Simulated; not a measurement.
# AlNi: how the settings move a single-point run

Question: which choices in the input matter for AlNi?

Method: reference: DFT, LDA, PAW with the program's default frozen-core files, scalar-relativistic; levels and slopes on a fine mesh, independent-particle optical spectra.

1 further run of the same task is left out (it didn't finish).

**1. The starting structure**

It takes space group Pm-3m (No. 221, cubic). Conventional cell: a = 2.833 Å, b = 2.833 Å, c = 2.833 Å, α = 90.00°, β = 90.00°, γ = 90.00°. Around Al (site symmetry m-3m) lie 8 Ni at 2.45 Å. Ni (site symmetry m-3m) has 8 Al at 2.45 Å as nearest neighbours.

Coordinates:

```cif
data_structure
_symmetry_space_group_name_H-M 'Pm-3m'
_symmetry_Int_Tables_number 221
_cell_length_a 2.8331
_cell_length_b 2.8331
_cell_length_c 2.8331
_cell_angle_alpha 90.000
_cell_angle_beta 90.000
_cell_angle_gamma 90.000
_cell_volume 22.74
loop_
_atom_site_label
_atom_site_type_symbol
_atom_site_symmetry_multiplicity
_atom_site_Wyckoff_symbol
_atom_site_fract_x
_atom_site_fract_y
_atom_site_fract_z
_atom_site_occupancy
Al1 Al 1 a 0.00000 0.00000 0.00000 1
Ni1 Ni 1 b 0.50000 0.50000 0.50000 1
```

**2. Baseline**

Input file input.yaml:

```yaml
crystal:
  lattice:
    - [2.83314693681, 0.0, 0.0]
    - [0.0, 2.83314693681, 0.0]
    - [0.0, 0.0, 2.83314693681]
  atoms:
    - { symbol: Al, position: [0.0, 0.0, 0.0] }
    - { symbol: Ni, position: [0.5, 0.5, 0.5] }
kpoints:
  mp_grid: { grid: [12, 12, 12] }
scf:
  occupations: { method: fermi_dirac, width: 0.1 }
hamiltonian:
  xc: lda
  pseudopotentials: { kind: paw }
output:
  forces: true
  stress: true
  eigenvalues: true
  eigenstates:
    nscf_kmesh: { grid: [20, 20, 20] }
    de_dk: true
    e_range: [-14, 14]
  optics:
    e_range: [0, 30]
    de: 0.2
    sigma: 0.15
    bands: { spectra_wanted_up_to: 30 }
    nscf_kmesh: { grid: [20, 20, 20] }
    drude_damping: 0.2
checkpoint:
  write: ck
  write_wavefunctions: false
```

Run with:

```sh
$ dft run input.yaml --threads 1 --pin off --max-ram 3072MiB --backend cpu --events-out ev --progress --plain --runs-dir out
```

**3. Changing settings: occupations.width 0.2, lower_state_search off, hubbard.sites [{species: Ni, l: d, u_eff: 2.0}], hubbard.double_counting fll**

input.yaml: that of step 2 with these lines changed.

```diff
@@ -11,3 +11,4 @@
 scf:
-  occupations: { method: fermi_dirac, width: 0.1 }
+  occupations: { method: fermi_dirac, width: 0.2 }
+  lower_state_search: "off"
 hamiltonian:
@@ -15,2 +16,3 @@
   pseudopotentials: { kind: paw }
+  hubbard: { sites: [{ species: Ni, l: d, u_eff: 2.0 }], double_counting: fll }
 output:
```

What does the calculation give? Wanted: for each run, ending; energy change; pressure; gap; force.

The runs gave:

```
                                                                                                                           run     ending                                                energy change  pressure (GPa)  gap (eV)  force (eV/Å)  cycles     time
                                                                                                                     reference  converged                                                            0             0.0      0.00          0.00       -  1.8 min
1: occupations.width 0.2, lower_state_search off, hubbard.sites [{species: Ni, l: d, u_eff: 2.0}], hubbard.double_counting fll  converged  +445.2 meV/atom (σ→0) (U changed: no physical gain or loss)            -0.5      0.00          0.00      10  2.4 min
```

Residual by cycle in the longest SCF loop of each run; runs are numbered as in the table. The quantity is the density residual dr2, in eV.

```
cycle  reference    run 1
    1     0.0265     2.37
    2    0.00154     0.74
    3     9.0e-5    0.226
    4     1.7e-6   0.0041
    5     9.7e-9   5.6e-4
    6    2.4e-10   5.1e-5
    7    4.4e-13   9.1e-8
    8          -   1.6e-9
    9          -  1.6e-10
   10          -  2.8e-12
```

**Reading.** Changing the smearing, search for lower states and Hubbard U moves the energy by +445.2 meV/atom (σ→0 values), and the pressure goes from 0.0 to -0.5 GPa. The U term adds an energy of its own, so the shift says nothing about which run is better. A changed U is a change of model: its shifts are not errors of convergence.

**Sources of the measured values.**

The values below are compiled ones for bulk nickel aluminide in the ordered CsCl-type (B2) structure, space group Pm-3m. This phase exists over a range of several atomic per cent about the equiatomic composition, and its cell size and density vary with the nickel content, so the figures are not fine tests of a calculation on stoichiometric NiAl.

Measurements of the cubic cell give a = 2.881 Å [5] and, to fewer figures, 2.88 Å [6]. A third value, 2.865 Å [4], is old and clearly too small for stoichiometric NiAl; 2.881 Å also lies slightly below the modern stoichiometric value.

Density determinations give 5.85 g/cm³ [3], 5.86 g/cm³ [7] and 5.9 g/cm³ [8]. An ideal stoichiometric crystal with the usual cell would have a density of about 5.9 g/cm³.

Elastic measurements give a Young's modulus of 184 GPa at room temperature [2], and the same figure is listed for 20 °C [3]; the two entries may go back to one measurement. An elastic modulus of 293 GPa [1] is unusual, being about half as large again as the accepted polycrystalline value of roughly 190 GPa. Single crystals of NiAl are strongly anisotropic, so a calculated modulus should be averaged over orientations before it is compared with 184 GPa. Thermal softening places the room-temperature modulus somewhat below that of the static lattice.

Sources

[1] a printed reference work, on brazing of ceramics and intermetallic compounds
[2] a printed reference work, on mechanical alloying synthesis of intermetallic compounds
[3] a printed reference work, on stiffness and oxidation resistance of intermetallic compounds
[4] a printed reference work, on lattice parameters of common binary compounds
[5] a printed reference work, on crystal structures of wurtzite, nickel arsenide, caesium chloride compounds
[6] a printed reference work, on crystal lattice parameters listed by structure type
[7] a printed reference work, on refractory metal alloys and structural intermetallic compounds
[8] a printed reference work, on intermetallics and metal matrix composite materials

Cost: of two timed runs behind this (inputs of 2 atoms), the shorter took 1.8 min of wall time and the longer 2.4 min, on one thread of Arm Neoverse V1. Of these: LDA band structure, 1.8 min. The hosts were shared, so the times are rough. The program was a development build.
